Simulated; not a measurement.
# Equation of state of sodium, diamond

Computed with DFT, RPBE, plane waves (420 eV) with PAW, scalar-relativistic. The PAW files were generated under PBE, with cores re-solved for the functional.

The cell is scaled uniformly from the relaxed one, with fractional coordinates and shape fixed. Energies are extrapolated to zero smearing, pressures are those at the given smearing. Magnetic state: spin not included.

| V (Å³/atom) | E − E₀ (meV/atom) | P (GPa) |
| --- | --- | --- |
| 51.555 | 7.8 | 0.41 |
| 53.899 | 3.2 | 0.25 |
| 56.242 | 0.8 | 0.12 |
| 58.585 | 0.0 | 0.01 |
| 60.929 | 0.7 | -0.08 |
| 63.272 | 2.6 | -0.16 |
| 65.616 | 5.5 | -0.23 |

Fit a third-order Birch-Murnaghan equation.

V₀ = 58.57 Å³/atom, B₀ = 2.5 GPa, B₀′ = 3.5.

Run times: 7 timed runs behind this (RPBE equation of state; inputs of 2 atoms) took 0.95 to 1.7 s of wall time each (median 1.2 s), on 2 threads (processor not recorded). The program was a development build.
